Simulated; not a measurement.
# YbNi2B2C (I4/mmm): equation of state

The task here is to estimate one member of a computed series from the others.

Program: an electronic-structure code. Level of theory: DFT PBE, scalar-relativistic, plane waves, PAW. These are calculated values, not measurements.

## The structure to begin with

It takes space group I4/mmm (No. 139, tetragonal). Conventional cell: a = 3.526 Å, b = 3.526 Å, c = 10.382 Å, α = 90.00°, β = 90.00°, γ = 90.00°. Yb (site symmetry 4/mmm) has 4 C at 2.49 Å as nearest neighbours. Ni (site symmetry -4m2) is surrounded by 4 B at 2.08 Å. Around B (site symmetry 4mm) lie 1 C at 1.48 Å and 4 Ni at 2.08 Å. C (site symmetry 4/mmm) is surrounded by 2 B at 1.48 Å.

Structure file:

```cif
data_structure
_symmetry_space_group_name_H-M 'P 1'
_symmetry_Int_Tables_number 1
_cell_length_a 5.7588
_cell_length_b 5.7588
_cell_length_c 5.7588
_cell_angle_alpha 144.344
_cell_angle_beta 144.344
_cell_angle_gamma 51.313
_cell_volume 64.55
loop_
_atom_site_label
_atom_site_type_symbol
_atom_site_fract_x
_atom_site_fract_y
_atom_site_fract_z
_atom_site_occupancy
Yb1 Yb 0.50000 0.50000 0.00000 1
Ni1 Ni 0.75000 0.25000 0.50000 1
Ni2 Ni 0.25000 0.75000 0.50000 1
B1 B 0.14297 0.14297 0.00000 1
B2 B 0.85703 0.85703 0.00000 1
C1 C 0.00000 0.00000 0.00000 1
```

An earlier run at PBE left this cell at 10.758 Å³/atom and 0.00 GPa (16×16×16 mesh).

Volume factors to run: 0.980, 1.020, 0.960, 1.040.

The first run:

input.yaml reads:

```yaml
crystal:
  lattice:
    - [-1.7512661591, 1.7512661591, 5.1561368168]
    - [1.7512661591, -1.7512661591, 5.1561368168]
    - [1.7512661591, 1.7512661591, -5.1561368168]
  atoms:
    - { symbol: Yb, position: [0.5, 0.5, 0.0] }
    - { symbol: Ni, position: [0.75, 0.25, 0.5] }
    - { symbol: Ni, position: [0.25, 0.75, 0.5] }
    - { symbol: B, position: [0.1429733624, 0.1429733624, 0.0] }
    - { symbol: B, position: [0.8570266376, 0.8570266376, 0.0] }
    - { symbol: C, position: [0.0, 0.0, 0.0] }
basis:
  ecutwfc: 420
  ecutrho_ratio: 4
kpoints:
  mp_grid: { grid: [16, 16, 16] }
hamiltonian:
  xc: pbe
scf:
  occupations: { method: gaussian, width: 0.05 }
output:
  forces: true
  stress: true
  eigenvalues: true
relax:
  f_tol: 0.01
  max_steps: 40
  cell: { stress_tol: 0.1, fix: [volume] }
```

On the command line:

```sh
$ dft run input.yaml --threads 4 --pin off --max-ram 10240MiB --backend cpu --events-out ev --progress --plain --runs-dir out
```

Steps of the session up to this table: Volume × 0.980; At 1.020 of the relaxed volume; At 0.960 of the relaxed volume; Scaling the volume by 1.040.

One of the session's tables, all rows but one given; the rest of the session is left out.

It belongs to the step «Energy and pressure against volume». 

```
volume (Å³/atom)  energy (meV/atom)  pressure (GPa)
          10.327               9.92            7.66
          10.542                  ?               ?
          10.758               0.00            0.00
          10.973               2.21           -3.23
          11.188               8.53           -6.13
```

Q: Estimate the row for volume (Å³/atom) = 10.542 from the others.

Worked estimate for «energy (meV/atom)». A straight line through the neighbours (10.327, 9.92) and (10.758, 0.00) gives 9.92 + (0.00 − 9.92) × (10.542 − 10.327) / (10.758 − 10.327) = 4.97; a parabola fitted to 3 rows on both sides gives 2.58.

The run gave: energy (meV/atom): 2.39; pressure (GPa): 3.62. In «energy (meV/atom)» the line misses by +2.58 and the parabola by +0.19.

Wall time of the runs with 6 atoms in the input, where recorded: PBE fixed-volume relaxation (4 runs), 55 to 61 s each; PBE single point, 77 s. They ran on 4 threads of Arm Neoverse V2. Each time covers all that its run computed. The hosts were shared, so the times are rough. The program was a development build.
